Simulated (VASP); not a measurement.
# BN: MP2 pressure from two volumes

BN, F-43m (no. 216), 2 atoms in the cell. HF, MP2 total energies; PAW potentials N_GW, B_GW (PBE set).

k mesh of the Hartree-Fock energy: 6 × 6 × 6; Volumes (share of the given one): 0.97, 1.03; Algorithm: Laplace-transformed MP2.

## Input

INCAR.step1:
```
SYSTEM = BN
ISMEAR = 0
SIGMA = 0.01
EDIFF = 1E-7
PREC = Accurate
LASPH = .True.
LREAL = .False.
LCHARG = .False.
ENCUT = 550
GGA = PE
LWAVE = .True.
ALGO = Normal
```

INCAR.step2:
```
SYSTEM = BN
ISMEAR = 0
SIGMA = 0.01
EDIFF = 1E-6
PREC = Accurate
LASPH = .True.
LREAL = .False.
LCHARG = .False.
ENCUT = 550
GGA = PE
LHFCALC = .True.
AEXX = 1.0
ALDAC = 0.0
AGGAC = 0.0
HFRCUT = -1
PRECFOCK = Fast
ALGO = All
LWAVE = .False.
KPAR = 8
```

INCAR.step3:
```
SYSTEM = BN
ISMEAR = 0
SIGMA = 0.01
EDIFF = 1E-6
PREC = Accurate
LASPH = .True.
LREAL = .False.
LCHARG = .False.
ENCUT = 550
GGA = PE
LWAVE = .True.
ALGO = Normal
```

INCAR.step4:
```
SYSTEM = BN
ISMEAR = 0
SIGMA = 0.01
EDIFF = 1E-7
PREC = Accurate
LASPH = .True.
LREAL = .False.
LCHARG = .False.
ENCUT = 550
GGA = PE
LHFCALC = .True.
AEXX = 1.0
ALDAC = 0.0
AGGAC = 0.0
HFRCUT = -1
PRECFOCK = Fast
LORBITALREAL = .True.
ALGO = All
LWAVE = .True.
```

INCAR.step5, as INCAR.step4 but for:
```
- EDIFF = 1E-7
- ALGO = All
+ EDIFF = 1E-8
+ ALGO = Exact
+ NELM = 1
+ NBANDS = 347
```

INCAR.step6, as INCAR.step5 but for:
```
- HFRCUT = -1
- ALGO = Exact
- NELM = 1
- NBANDS = 347
- LWAVE = .True.
+ ALGO = ACFDTRK
+ NOMEGA = 8
+ LMP2LT = .True.
+ KPAR = 4
+ NBANDS = 352
+ LWAVE = .False.
```

INCAR.step11, as INCAR.step6 but for:
```
- ALGO = ACFDTRK
- NOMEGA = 8
- LMP2LT = .True.
- KPAR = 4
- NBANDS = 352
- LWAVE = .False.
+ HFRCUT = -1
+ ALGO = Exact
+ NELM = 1
+ NBANDS = 365
+ LWAVE = .True.
```

INCAR.step12, as INCAR.step11 but for:
```
- HFRCUT = -1
- ALGO = Exact
- NELM = 1
- NBANDS = 365
- LWAVE = .True.
+ ALGO = ACFDTRK
+ NOMEGA = 8
+ LMP2LT = .True.
+ KPAR = 4
+ NBANDS = 368
+ LWAVE = .False.
```

KPOINTS.step1:
```
Automatic mesh
0
Gamma
  6 6 6
  0 0 0
```

KPOINTS.step3:
```
Automatic mesh
0
Gamma
  3 3 3
  0 0 0
```

POSCAR.step1:
```
BN
1.0
    0.0000000000      1.7946866064      1.7946866064
    1.7946866064      0.0000000000      1.7946866064
    1.7946866064      1.7946866064      0.0000000000
N B
1 1
Direct
    0.2500000000      0.2500000000      0.2500000000
    0.0000000000      0.0000000000      0.0000000000
```

POSCAR.step7:
```
BN
1.0
    0.0000000000      1.8309526724      1.8309526724
    1.8309526724      0.0000000000      1.8309526724
    1.8309526724      1.8309526724      0.0000000000
N B
1 1
Direct
    0.2500000000      0.2500000000      0.2500000000
    0.0000000000      0.0000000000      0.0000000000
```

Commands (each step's output is kept before the next begins):
```
cat potpaw_PBE.64/N_GW/POTCAR potpaw_PBE.64/B_GW/POTCAR > POTCAR
cp INCAR.step1 INCAR
cp KPOINTS.step1 KPOINTS
cp POSCAR.step1 POSCAR
mpirun -np 8 vasp_std > vasp.out
cp INCAR.step2 INCAR
mpirun -np 8 vasp_std > vasp.out
rm WAVECAR CHG
cp INCAR.step3 INCAR
cp KPOINTS.step3 KPOINTS
mpirun -np 8 vasp_std > vasp.out
cp INCAR.step4 INCAR
mpirun -np 8 vasp_std > vasp.out
cp INCAR.step5 INCAR
mpirun -np 8 vasp_std > vasp.out
cp INCAR.step6 INCAR
mpirun -np 8 vasp_std > vasp.out
rm WAVECAR CHG
cp INCAR.step1 INCAR
cp KPOINTS.step1 KPOINTS
cp POSCAR.step7 POSCAR
mpirun -np 8 vasp_std > vasp.out
cp INCAR.step2 INCAR
mpirun -np 8 vasp_std > vasp.out
rm WAVECAR CHG
cp INCAR.step3 INCAR
cp KPOINTS.step3 KPOINTS
mpirun -np 8 vasp_std > vasp.out
cp INCAR.step4 INCAR
mpirun -np 8 vasp_std > vasp.out
cp INCAR.step11 INCAR
mpirun -np 8 vasp_std > vasp.out
cp INCAR.step12 INCAR
mpirun -np 8 vasp_std > vasp.out
```

## Result

- MP2 pressure (GPa): -5.5
- Pressure in Hartree-Fock (GPa): -10.0
- Volumes (Å³/atom): 5.781, 6.138
- Energy, smaller less larger volume (meV/atom): -12.3
- Pressure from correlation alone (GPa): 4.5

The pressure is the energy difference between the two volumes (0.97 and 1.03 of the given one) over their difference.

VASP 6.6.1 took 551 s on 8 cores (Intel Xeon 6975P-C (Granite Rapids)), a shared host.
